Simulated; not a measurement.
# HCl, a known structure type with other elements, at an estimated volume

```yaml
crystal:
  lattice:
    - [-2.70012, 2.59081, 5.34659]
    - [2.67445, -2.76216, 5.41944]
    - [2.80771, 2.79691, -0.04926]
  atoms:
    - { symbol: H, position: [0.99801, 0.99244, 0.97121] }
    - { symbol: H, position: [0.98935, 0.50556, 0.50421] }
    - { symbol: H, position: [0.49683, 0.98670, 0.48534] }
    - { symbol: H, position: [0.49959, 0.48651, 0.02914] }
    - { symbol: Cl, position: [0.24918, 0.25189, 0.01007] }
    - { symbol: Cl, position: [0.24367, 0.75244, 0.48705] }
    - { symbol: Cl, position: [0.75336, 0.24794, 0.47336] }
    - { symbol: Cl, position: [0.73945, 0.76252, 0.00334] }
```

The numbers come from plane-wave PAW DFT: PBEsol, no spin polarisation, 420 eV, 3×3×5 (shifted by 0, 0, 0.5 steps) k points, fermi-dirac occupations (width 0.1 eV). Nothing was relaxed.

**Electronic structure.** Counting bands on this mesh leaves a gap of 0.25 eV, but it is narrow, so a finer mesh and a narrower smearing would have to settle it.
**Forces.** The largest is on H4: 0.70 eV/Å, components (0.21, 0.55, -0.38). It makes 40° with the line to a nearest neighbour, Cl7 at 2.56 Å, pointing towards it.
**Stress.** The pressure is -10.4 GPa (compression positive), so with the atoms held at these fractions the cell would first shrink. The principal stresses -11.6, -10.4, -9.2 GPa differ, so its shape would change too.
**Formation energy.** 1.04 eV an atom against the elements' usual phases (free molecules for gases, crystals otherwise, with no correction for O₂ or N₂), so at this geometry it isn't bound against them. Relaxing would lower it.
**Contacts.** H–Cl at 2.56 Å: least valence density 0.11 e/Å³ and ELF 0.35 there. Both are smooth PAW fields, read partly inside the augmentation spheres.

Origin: a known structure type with other elements, at an estimated volume, so it need not be a known compound. Caveats: the k mesh is coarse if the cell is a metal; the gap is not wide against the smearing.

Time and hardware: the run behind this (8 atoms in its input) took 8.8 s (wall time) on one thread (processor not recorded). The program was a development build.
